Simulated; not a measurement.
**From formation energies to a reaction energy: Hf3O**

These are results of DFT PBE, scalar-relativistic, plane waves, PAW, not measurements. All cells share a 420 eV cutoff and Γ-centred k meshes spaced about 0.3 Å⁻¹ or finer (0.25 for metals, 2π included). No spin polarisation.

Energies over the elements count from the elements' standard structures at the same level (O₂ as a molecule), with no fitted energy shifts.

Temperature and zero-point effects are left out. The k mesh leaves some 4 meV/atom of noise in the energy of each metallic cell. These runs have no spin–orbit coupling, which can matter for Hf.

A trial structure of Hf3O (reached from: Zr3O type (R-3c); relaxed: space group R-3c (No. 167), a = 5.597 Å, c = 15.401 Å) has a formation energy of -1.322 eV/atom. At its composition the lowest mixture among the elements and 1 reference phase computed alike (others may be missing) consists of these:

| phase | source | ΔE_f (eV/atom) |
| --- | --- | --- |
| Hf (solid) | element | -0.001 |
| HfO2 (P2_1/c) | COD | -3.461 |

The lowest database cell of Hf (-0.001) lies slightly below the reference, hence the non-zero entry.

Problem. Write the balanced decomposition and find its energy per atom, per formula unit and per mole of formula units.

Solution. Balancing Hf and O gives 2 Hf3O → 5 Hf + HfO2. The left side holds 8 atoms, and the products take 5/8 (Hf) and 3/8 (HfO2) of them. The mixture therefore lies at 5/8 × (-0.001) + 3/8 × (-3.461) = -1.299 eV/atom. The reaction energy is -1.299 − (-1.322) = 0.023 eV/atom. Times 4 atoms that is 0.092 eV per Hf3O, and times 96.485 it is 9 kJ per mole of Hf3O. Decomposition is uphill, so the structure is stable against the phases compared; others may be missing. A margin this small is within the errors of the functional.

The less negative formation energy of Hf3O (-1.322 eV/atom, against -3.461 for HfO2) mainly reflects its lower oxygen content. Counted per oxygen atom, the suboxide binds oxygen slightly more strongly than the dioxide, and this slight preference is what makes the decomposition uphill. In an ordered suboxide of this type, oxygen occupies octahedral interstices of a nearly close-packed hafnium lattice. Each oxygen gains strong, polar Hf–O bonds, while the remaining hafnium d electrons maintain metallic bonding. Ordering probably helps by keeping the oxygen atoms apart, limiting their electrostatic and elastic repulsion.

The result fits the well-known ability of hafnium to dissolve much oxygen before the dioxide forms. Any error in the energy of the O₂ molecule cancels in the decomposition, though not in the formation energies; what remains is the balance between metallic and ionic bonding. The more demanding test would be against neighbouring suboxides and disordered solid solutions, whose bonding is much closer to that of Hf3O.
